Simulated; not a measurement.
A relaxed cell of Al₂Ru is given with its symmetry left out. The cell was found from a structure generator's guess, not taken from experiment.

Computed with DFT PBE, scalar-relativistic, plane waves, PAW. Cutoff 420 eV, Γ-centred mesh, Gaussian smearing, no spin polarisation.

```
Al Ru
1.0
     2.88837    0.00000    0.00000
    -1.44418    2.50140    0.00000
     0.00000    0.00000    6.27186
Al Ru
2 1
Direct
  0.66667 0.33333 0.69066
  0.33333 0.66667 0.30934
  0.00000 0.00000 0.00000
```

Formation energies are uncorrected and refer to the elements' standard structures at the same level.

Question: Find its symmetry and describe it.

Answer: P-3m1 (No. 164), with Al and Ru ordered on fcc sites. Conventional cell: a = 2.888 Å, c = 6.272 Å. Al has 3 Ru at 2.56 Å and 9 Al at 2.89–2.92 Å; Ru has 6 Al at 2.56 Å and 6 Ru at 2.89 Å.

Question: How far does it lie from the elements in energy?

Answer: −0.29 eV/atom. It lies below the elements, which doesn't yet make it stable against other compounds or structures.

Question: Is it a metal?

Answer: Yes, bands cross the Fermi level on the 18×18×8 mesh.

Question: From what recipe could a structure generator have reached it?

Answer: One such recipe: close-packed layers stacked ABC, next cell at A (P-3m1, No. 164). Other recipes can lead to the same cell.

The last run used an 18×18×8 mesh (in the run's order of axes) for its 3-atom cell and Gaussian smearing of 0.10 eV. A structure relaxed within its symmetry needn't be a true minimum.

Wall times with 3 atoms in the input, where recorded: PBE single point (2 runs), 1.5 to 5.4 s each; PBE cell relaxation (2 runs), 7.5 to 62 s each. They ran on one thread of AMD EPYC 7R43 (Zen 3). Launch command: `dft run input.yaml --threads 1 --pin off --max-ram 2560MiB --backend cpu --events-out ev --progress --plain --runs-dir out`. The times give a sense of scale, and aren't a controlled comparison. The hosts were shared, and the program was a development build.
